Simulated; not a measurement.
**In₂Pt (Damiaoite) with and without relativity**

```yaml
crystal:
  lattice:
    - [0.00000, 3.23848, 3.23848]
    - [3.23848, 0.00000, 3.23848]
    - [3.23848, 3.23848, 0.00000]
  atoms:
    - { symbol: In, position: [0.25000, 0.25000, 0.25000] }
    - { symbol: In, position: [0.75000, 0.75000, 0.75000] }
    - { symbol: Pt, position: [0.00000, 0.00000, 0.00000] }
```

The cell comes from a relaxation on PAW files under the same functional, begun from a database entry that needn't be the ground state.

All-electron LAPW under PBE, with a Γ-centred 10×10×10 k mesh, Fermi–Dirac smearing of 0.05 eV, no spin polarisation. The basis error target is 0.5 meV/atom. The same cell is solved at each level of relativity (Schrödinger's equation, the scalar-relativistic one, Dirac's), and each level may then relax the cell.

The elements are taken as In bct, Pt fcc, each relaxed on PAW files under the same functional and computed by the same method as the compound; zero-point and thermal terms are left out. Formation energies keep the scalar-relativistic cells of compound and elements, so at the other levels neither side is at rest.

```json
{"level": "scalar-relativistic", "P at the cell (GPa)": "-0.01", "gap (eV)": "0.00", "ΔE(formation) at the fixed cells (eV/atom)": "-0.473", "relaxed V (Å³/atom)": "22.64"}
{"level": "non-relativistic", "P at the cell (GPa)": "7.39", "gap (eV)": "0.00", "ΔE(formation) at the fixed cells (eV/atom)": "-0.543", "relaxed V (Å³/atom)": "24.55"}
{"level": "with spin–orbit coupling", "P at the cell (GPa)": "-0.29", "gap (eV)": "0.00", "ΔE(formation) at the fixed cells (eV/atom)": "?", "relaxed V (Å³/atom)": "–"}
```

Give the missing entry: row "with spin–orbit coupling", column "ΔE(formation) at the fixed cells (eV/atom)".

-0.450.

Does scalar relativity shrink or swell this crystal?

It shrinks it by 7.8 % in volume against the non-relativistic cell.

How do the Löwdin populations move when relativity is switched off?

In 5s 1.15 → 1.07, In 5p 1.95 → 2.05, Pt 6s 0.74 → 0.56, Pt 5d 9.10 → 9.27 electrons an atom. The projections hold only the shells that the free atoms fill, so charge of other character is partly counted to these shells and partly left out.

Run times: 5 timed runs behind this (inputs of 3 atoms) took 38 s to 7 min of wall time each (median 45 s), on 2 threads of Arm Neoverse V1. Launch command: `dft run input.yaml --threads 2 --pin off --max-ram 6144MiB --backend cpu --events-out ev --progress --plain --runs-dir out`. The hosts were shared with other jobs. The program was a development build.
